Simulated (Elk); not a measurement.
**A metal with nuclear charge 3.00 (Li)**

Elk 11.2.3 (with local patches), all-electron APW+lo, PBE, scalar-relativistic bands, R·Kmax = 7.5, lmax = 8, energies extrapolated to zero smearing, Fermi–Dirac smearing of 0.082 eV, spheres of 2.60 bohr, meshes bcc 16×16×16, fcc 15×15×15, hcp 14×14×8; all structures at 20.19 Å³/atom, hcp at c/a = 1.62. For eight real non-magnetic metals such differences agreed with a second LAPW code within 2 meV/atom on the same meshes, but the meshes themselves leave up to 10 meV/atom. N(EF) comes from the interpolated density of states. The volume was set, not relaxed.

```csv
structure,"E − E(bcc, no spin) (meV/atom)","N(EF), interpolated DOS (states/eV/atom)"
bcc,0.0,0.50
fcc,1.0,0.50
hcp,-2.0,?
```

Question: What belongs in the row "hcp", column "N(EF), interpolated DOS (states/eV/atom)"?

Answer: 0.49.

Run times: 3 timed runs behind this took 6 to 14 s of wall time each, on one thread of Arm Neoverse V1. Launch command: `OMP_NUM_THREADS=1 elk`. The hosts were shared, so the times are rough.
